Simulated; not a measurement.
## Calculated electric field gradients for Mo₂C

The cell is a COD entry, its atoms then relaxed with PBE in this cell.

Space group Pbcn (No. 60); a = 4.7350, b = 6.0250, c = 5.2100 Å.

```csv
site,Wyckoff,site symmetry,x,y,z
Mo,8d,1,0.2455,0.1221,0.0796
C,4c,.2.,0.0000,0.3770,0.2500
```

One atom of each set is listed.

Method: Kohn–Sham DFT, PBE, plane waves and PAW, with spin–orbit coupling, 420 eV cutoff, Γ-centred 9×7×9 k-points, Fermi–Dirac smearing 0.05 eV.

Conventions: |V_zz| ≥ |V_yy| ≥ |V_xx|, η = (V_xx − V_yy)/V_zz, C_Q = eQV_zz/h.

⁹⁵Mo: I = 5/2, Q = -22.00 mb. Nuclear quadrupole moments: year-2017 set (Pyykkö).

```tsv
site	atoms	first shell	V_xx, V_yy, V_zz (10²¹ V/m²)	η	C_Q (MHz)
Mo	8	3 C at 2.10–2.12 Å	1.35, 4.50, -5.85	0.54	3.11
C	4	6 Mo at 2.10–2.12 Å	0.011, 0.20, -0.21	0.90	–
```

C has no stable isotope with a ground-state quadrupole moment in the table, so no C_Q is given.

With no gap above 0.1 eV, as in a metal, the gradients converge slowly in k; expect changes of a tenth or more on a denser mesh.

Cost: the run behind this (12 atoms in its input) took 98 s of wall time on 4 threads of Intel Xeon 6975P-C (Granite Rapids), with a peak memory of 3.7 GiB. The host was shared, and the program was a development build.
